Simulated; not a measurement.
## Is this Ga4AsP3 stable against decomposition?

The calculation used DFT PBE, scalar-relativistic, plane waves, PAW. All cells share a 420 eV cutoff and Γ-centred k meshes spaced at most about 0.3 Å⁻¹ (2π included). No spin polarisation.

Energies over the elements count from the elements' standard structures at the same level, with no fitted energy shifts. The references include black phosphorus.

Temperature and zero-point effects are left out. The reference forms of As and P are held partly by dispersion forces, which this level lacks.

The competitors are the elements and 5 reference phases of this chemical system (from databases or known types: AsP, Ga2AsP, Ga3As, GaAs, GaP), relaxed at the same level; other known phases may be missing.

The candidate was reached from: P and As ordered on wurtzite sites.

```cif
data_structure
_symmetry_space_group_name_H-M 'P 1'
_symmetry_Int_Tables_number 1
_cell_length_a 3.9217
_cell_length_b 3.9217
_cell_length_c 12.9373
_cell_angle_alpha 90.000
_cell_angle_beta 90.000
_cell_angle_gamma 120.000
_cell_volume 172.31
loop_
_atom_site_label
_atom_site_type_symbol
_atom_site_fract_x
_atom_site_fract_y
_atom_site_fract_z
_atom_site_occupancy
Ga1 Ga 0.66667 0.33333 0.50589 1
Ga2 Ga 0.66667 0.33333 0.99826 1
Ga3 Ga 0.00000 0.00000 0.24436 1
Ga4 Ga 0.00000 0.00000 0.75181 1
P1 P 0.66667 0.33333 0.18356 1
P2 P 0.66667 0.33333 0.69062 1
P3 P 0.00000 0.00000 0.93702 1
As1 As 0.00000 0.00000 0.43648 1
```

The lowest competing mixture at this composition:

| phase | space group | source | share of atoms | ΔE_f (eV/atom) |
| --- | --- | --- | --- | --- |
| GaAs | F-43m (No. 216) | COD | 0.2500 | -0.352 |
| GaP | F-43m (No. 216) | Materials Project | 0.7500 | -0.432 |

Task: What are the hull's energy here, the candidate's formation energy and its margin?

Result: The hull lies at -0.412 eV/atom, the weighted sum of the last column. The candidate has -0.395 eV/atom, which is 17 meV/atom above it. The candidate matches no cell in the subsets of the Crystallography Open Database and the Materials Project at hand. Such a margin is small enough for a metastable phase. Whether it is a true minimum wasn't tested by phonons.
